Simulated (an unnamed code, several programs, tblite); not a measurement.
Energy against volume for LuSb in the zincblende structure, at fixed shape and fractional coordinates, computed by several methods (PBE and r2SCAN, where shown, with plane waves in the unnamed code); the cell shown is that of r2SCAN. The symmetry is F-43m (No. 216, cubic); a = 6.804 Å in the conventional setting, 39.37 Å³ an atom. Lu is surrounded by 4 Sb at 2.95 Å; Sb is surrounded by 4 Lu at 2.95 Å. The cell comes from a prototype generator: it can be a known phase or a hypothetical one. Spin polarisation is off. Energies count from each curve's lowest point; fits are third-order Birch-Murnaghan.

```cif
data_structure
_symmetry_space_group_name_H-M 'F-43m'
_symmetry_Int_Tables_number 216
_cell_length_a 6.8041
_cell_length_b 6.8041
_cell_length_c 6.8041
_cell_angle_alpha 90.000
_cell_angle_beta 90.000
_cell_angle_gamma 90.000
_cell_volume 315.00
loop_
_atom_site_label
_atom_site_type_symbol
_atom_site_symmetry_multiplicity
_atom_site_Wyckoff_symbol
_atom_site_fract_x
_atom_site_fract_y
_atom_site_fract_z
_atom_site_occupancy
Lu1 Lu 4 a 0.00000 0.00000 0.00000 1
Sb1 Sb 4 d 0.25000 0.25000 0.75000 1
```

GFN2-xTB (tblite), on the shape of the cell shown, as a cluster of 64 atoms at the zone centre:

| V (Å³/atom) | E (meV/atom) |
| --- | --- |
| 34.650 | 0.00 |
| 37.012 | 273.42 |
| 39.375 | 531.66 |
| 41.737 | 770.97 |
| 44.100 | 994.38 |

The lowest point is an end point, so the minimum isn't bracketed.

r2SCAN, on the shape of its own relaxed cell:
```
V (Å³/atom)  E (meV/atom)
     37.012         20.80
     38.194          4.90
     39.375          0.00
     40.556          4.64
     41.737         17.51
```
V₀ = 39.36 Å³ an atom and B₀ = 43 GPa.

**Question.** PBE, on the shape of its own relaxed cell, gives

| V (Å³/atom) | E (meV/atom) |
| --- | --- |
| 37.678 | 18.99 |
| 38.880 | 4.43 |
| 40.083 | 0.00 |
| 41.285 | 4.37 |
| 42.488 | 16.29 |

What equilibrium volume and bulk modulus follow?

**Answer.** V₀ = 40.06 Å³ an atom and B₀ = 39 GPa.

light PBE (260 eV, its own mesh), on the shape of the cell shown:
```
V (Å³/atom)  E (meV/atom)
     36.225         47.63
     37.800         30.82
     39.375         13.89
     40.950          0.00
     42.525         50.01
     44.100          8.05
```
The points scatter about a smooth fit, as a low cutoff and a light mesh can make them, so no fit is quoted.

GFN1-xTB (tblite), on the shape of the cell shown, as a cluster of 64 atoms at the zone centre:
```csv
V (Å³/atom),E (meV/atom)
34.650,0.00
37.012,132.44
39.375,280.55
41.737,436.76
44.100,597.12
```
This method gives a far smaller gap than DFT, or none.
The lowest point is an end point, so the minimum isn't bracketed.

Spin-orbit coupling is left out, which matters wherever the heavy atoms make up the band edges.

Wall-clock times, where recorded: PBE single point in the unnamed code (11 runs, 2 atoms), 0.4 to 2.2 s each on 2 threads; r2SCAN single point in the unnamed code (5 runs, 2 atoms), 4.7 to 4.9 s each on 2 threads. They ran on Arm Neoverse V1. Each time covers all that its run computed. The hosts were shared, and the unnamed code was a development build.
